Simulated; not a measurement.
## LuN: the volume at rest

LuN in the rock-salt structure, starting from this typed cell of 13.48 Å³ an atom.

```
Lu N
1.0
     0.00000    2.38000    2.38000
     2.38000    0.00000    2.38000
     2.38000    2.38000    0.00000
Lu N
1 1
Direct
  0.00000 0.00000 0.00000
  0.50000 0.50000 0.50000
```

Settings of the calculation: k mesh 6×6×6; Fermi–Dirac smearing of 0.1 eV; no spin. Cell and atoms are relaxed to zero stress with the symmetry kept and no dispersion correction.

Caveats: coarse k mesh.

What volume results under PBE, PBEsol, and how much do the potentials matter?


| functional | potentials | cutoff (eV) | volume (Å³/atom) | change (%) |
| --- | --- | --- | --- | --- |
| PBE | all-electron PAW datasets (no frozen core) | 440 | 13.50 | 0.2 |
| PBE | unnamed code hand-made PAW | 870 | 13.51 | 0.2 |
| PBE | PseudoDojo norm-conserving | 1361 | 13.47 | -0.1 |
| PBE | norm-conserving | 1361 | 13.48 | 0.0 |
| PBEsol | PseudoDojo norm-conserving | 1361 | 12.96 | -3.9 |

From smallest to largest: PBEsol, PBE.
